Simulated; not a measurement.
Below is a relaxed structure of ScAl5N6. The cell was found from a structure generator's guess, not taken from experiment.

All numbers below come from an electronic-structure code, DFT PBE, scalar-relativistic, plane waves, PAW. Cutoff 420 eV, Γ-centred mesh, Gaussian smearing, no spin polarisation.

```cif
data_structure
_symmetry_space_group_name_H-M 'P 1'
_symmetry_Int_Tables_number 1
_cell_length_a 6.5196
_cell_length_b 6.5196
_cell_length_c 4.1918
_cell_angle_alpha 90.000
_cell_angle_beta 90.000
_cell_angle_gamma 142.453
_cell_volume 108.58
loop_
_atom_site_label
_atom_site_type_symbol
_atom_site_fract_x
_atom_site_fract_y
_atom_site_fract_z
_atom_site_occupancy
Sc1 Sc 0.00000 0.00000 0.00000 1
Al1 Al 0.66725 0.33275 0.00000 1
Al2 Al 0.16918 0.83082 0.50000 1
Al3 Al 0.33275 0.66725 0.00000 1
Al4 Al 0.50000 0.50000 0.50000 1
Al5 Al 0.83082 0.16918 0.50000 1
N1 N 0.33437 0.66563 0.50000 1
N2 N 0.82562 0.17438 0.00000 1
N3 N 0.00000 0.00000 0.50000 1
N4 N 0.17438 0.82562 0.00000 1
N5 N 0.50000 0.50000 0.00000 1
N6 N 0.66563 0.33437 0.50000 1
```

Energies over the elements count from the elements' standard structures at the same level (N₂ as a molecule), with no fitted energy shifts.

(1) What space group does it have?

(2) What is its formation energy per atom?

(3) Is it a metal?

## Answers

(1) Cmmm (No. 65), with Sc and Al ordered on rock salt sites. Conventional cell: a = 4.196 Å, b = 12.345 Å, c = 4.192 Å. Sc has 6 N at 2.10–2.15 Å and 12 Al at 2.94–2.97 Å; Al on a site of symmetry m2m has 6 N at 1.96–2.10 Å, 10 Al at 2.91–2.97 Å and 2 Sc at 2.94 Å; around Al on a second site of symmetry m2m lie 6 N at 2.04–2.10 Å, 10 Al at 2.90–2.97 Å and 2 Sc at 2.96 Å; N on a site of symmetry m2m has 6 Al at 2.04–2.10 Å; 4 more sites not described.

(2) −1.219 eV/atom.

(3) No, the gap on the 8×8×6 mesh is 2.17 eV.

The last run used an 8×8×6 mesh (in the run's order of axes) for its 12-atom cell and Gaussian smearing of 0.02 eV. Kohn–Sham gaps at this level usually fall short of measured ones. Symmetry constrained the relaxation, so the result can be a saddle point. Another cell of ScAl5N6 relaxed alike, in P-3m1, lies 41 meV/atom lower, so this cell isn't the stable form at this level.

Wall-clock times with 12 atoms in the input, where recorded: PBE single point, 18 s; PBE cell relaxation (3 runs), 82 s to 3 min each. They ran on one thread of Intel Xeon at 2.5 GHz (Skylake/Cascade Lake). Launch command: `dft run input.yaml --threads 1 --pin off --max-ram 2560MiB --backend cpu --events-out ev --progress --plain --runs-dir out`. Each time covers all that its run computed. The hosts were shared with other jobs. The program was a development build.
